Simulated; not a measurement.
The calculation used DFT PBE, scalar-relativistic, plane waves, PAW. Settings: cutoff 420 eV, Γ-centred meshes spaced at most about 0.3 Å⁻¹, and about 0.25 Å⁻¹ or finer for metals (2π included), Gaussian smearing. No spin polarisation.

Each guess is relaxed in cell and atoms at zero pressure, on a coarse mesh first where it starts far from rest and then on a converged one. The steps can't lower the symmetry of the start, but it can rise. Energies are static (0 K, no zero-point motion).

Two unrelaxed guesses for Be3TeO2:

A.

```yaml
crystal:
  lattice:
    - [4.90199, 0.00000, 0.00000]
    - [0.00000, 4.90199, 0.00000]
    - [0.00000, 0.00000, 4.80019]
  atoms:
    - { symbol: Be, position: [0.50000, 0.00000, 0.54578] }
    - { symbol: Be, position: [0.00000, 0.50000, 0.54578] }
    - { symbol: Be, position: [0.00000, 0.00000, 0.26891] }
    - { symbol: Te, position: [0.00000, 0.00000, 0.53931] }
    - { symbol: O, position: [0.50000, 0.00000, 0.90938] }
    - { symbol: O, position: [0.00000, 0.50000, 0.90938] }
```

B.

```yaml
crystal:
  lattice:
    - [2.48165, 1.43278, 3.90001]
    - [-2.48165, 1.43278, 3.90001]
    - [0.00000, -2.86556, 3.90001]
  atoms:
    - { symbol: Be, position: [0.00000, 0.50000, 0.50000] }
    - { symbol: Be, position: [0.50000, 0.00000, 0.50000] }
    - { symbol: Be, position: [0.50000, 0.50000, 0.00000] }
    - { symbol: Te, position: [0.50000, 0.50000, 0.50000] }
    - { symbol: O, position: [0.12676, 0.12676, 0.12676] }
    - { symbol: O, position: [0.87324, 0.87324, 0.87324] }
```

**Question.** Do they relax into the same structure? If not, which is lower?

**Answer.** No. A ends lower, by 1.33 eV/atom. A: P4mm at 19.2 Å³/atom → P4mm at 14.3 Å³/atom; B: R-3m at 13.9 Å³/atom → R-3m at 11.7 Å³/atom. The shortest distance is 1.44 Å (Be–O) in the end of A and 2.01 Å (Be–Be) in the end of B. End of A. Conventional cell: a = 3.728 Å, c = 6.176 Å. Around Be on a site of symmetry 2mm lie 1 O at 1.44 Å and 2 Te at 2.44 Å; around Te lie 4 Be at 2.44 Å; O has 1 Be at 1.44 Å and 2 Be at 1.88 Å; 1 more site not described. End of B. Conventional cell: a = 4.015 Å, c = 15.057 Å. Around Be lie 4 Be at 2.01 Å, 4 O at 2.39 Å and 2 Te at 2.76 Å; Te is surrounded by 6 O at 2.62 Å and 6 Be at 2.76 Å; around O lie 6 Be at 2.39 Å, 1 O at 2.59 Å and 3 Te at 2.62 Å.

Ends held by symmetry can be saddle points. Neither end is the lowest form computed: that has space group P6/mmm (No. 191) and lies 0.42 eV/atom below the better end. These runs have no spin–orbit coupling, which can matter for Te. Some candidate types were left out of the draw beforehand, so a known form may be missing.
